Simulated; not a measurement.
Computed with an electronic-structure code, DFT PBE, scalar-relativistic, plane waves, PAW. All cells share a 420 eV cutoff and Γ-centred k meshes spaced at most about 0.3 Å⁻¹ (about 0.25 or finer for metals, 2π included). No spin polarisation.

These are static total energies at zero pressure.

Two relaxed structures of Nb₃WC₄:

1. Space group Cmmm (No. 65), orthorhombic, a = 6.304 Å, b = 8.911 Å, c = 3.148 Å. Nb on a site of symmetry 2/m has 6 C at 2.23 Å, 8 Nb at 3.15 Å and 4 W at 3.15 Å; around Nb on a site of symmetry mmm lie 6 C at 2.25 Å, 10 Nb at 3.15 Å and 2 W at 3.15 Å; W has 6 C at 2.20–2.21 Å, 2 W at 3.15 Å and 10 Nb at 3.15 Å; C on a site of symmetry m2m is surrounded by 1 W at 2.21 Å and 5 Nb at 2.23–2.25 Å; around C on a site of symmetry 2mm lie 2 W at 2.20 Å and 4 Nb at 2.23–2.25 Å.

2. Space group R-3m (No. 166), trigonal, a = 3.152 Å, c = 30.842 Å. Around Nb on a site of symmetry 3m lie 6 C at 2.23–2.25 Å and 3 W at 3.13 Å; around Nb on a site of symmetry -3m lie 6 C at 2.24 Å; W has 6 C at 2.19 Å and 6 Nb at 3.13 Å; C on its first site has 3 W at 2.19 Å and 3 Nb at 2.25 Å; C on its second site has 6 Nb at 2.23–2.24 Å.

Problem. Which arrangement of the elements on these sites is preferred, and by what margin?

Solution. They are level within the accuracy (2 meV/atom apart, with cell 1 the lower in these runs). The two share one framework of sites and differ in which element sits where. Cell 1 has Nb and W ordered on rock salt sites, space group Cmmm (No. 65), 11.1 Å³/atom and no gap on its mesh; cell 2 has Nb and W ordered on rock salt sites, space group R-3m (No. 166), 11.1 Å³/atom and no gap. Counting C atoms around Nb and W (those within 1.25 times the shortest such distance or 1.15 times the sum of covalent radii, 1.27 where that leaves under three), cell 1 and cell 2 both have Nb 6, W 6. Both come from invented guesses. The lowest form computed isn't among them: it has space group P6_3/mmc (No. 194), 11.0 Å³/atom and lies 15 meV/atom below the best shown.

The k mesh leaves some 4 meV/atom of noise in the energy of each metallic cell. Spin–orbit coupling, which can matter for W, is left out. Cells relaxed within their symmetry can be saddle points.
